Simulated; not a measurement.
Input and command of a calculation (plane waves; scalar-relativistic PAW potentials unless the input names others):

```yaml
crystal:
  lattice:
    - [3.612070961, 0.0, 0.0]
    - [-1.8060354805, 3.1281452125, 0.0]
    - [0.0, 0.0, 11.1301047156]
  atoms:
    - { symbol: Tl, position: [0.0, 0.0, 0.0] }
    - { symbol: Tl, position: [0.3333333333, 0.6666666667, 0.25] }
    - { symbol: Tl, position: [0.0, 0.0, 0.5] }
    - { symbol: Tl, position: [0.6666666667, 0.3333333333, 0.75] }
basis:
  ecutwfc: 420
kpoints:
  mp_grid: { grid: [15, 15, 4] }
hamiltonian:
  xc: pbe
  hubbard: { sites: [{ species: Tl, l: f, u_eff: 30.0 }] }
scf:
  occupations: { method: gaussian, width: 0.1 }
  max_iter: 60
output:
  forces: true
  eigenvalues: true
  stress: true
relax:
  adjacent_minimum: "off"
  f_tol: 0.01
  max_steps: 45
  cell: { stress_tol: 0.05 }
```

```bash
dft run input.yaml --threads 1 --pin off --max-ram 2560MiB --backend cpu --events-out ev --progress --plain --runs-dir out
```

Problem. What will the program do with this input?

Solution. The program refuses it, because of a U on a shell that isn't there (hamiltonian.hubbard: not typed → {"sites": [{"species": "Tl", "l": "f", "u_eff": 30.0}]}). Without that key it is accepted.

Abridged log:
```
Error: inconsistent input (hamiltonian.hubbard.sites[].l, hamiltonian.hubbard.sites[].shell): hamiltonian.hubbard: the Tl pseudopotential carries no l=3 pseudo-atomic shell — pick an l its table provides
```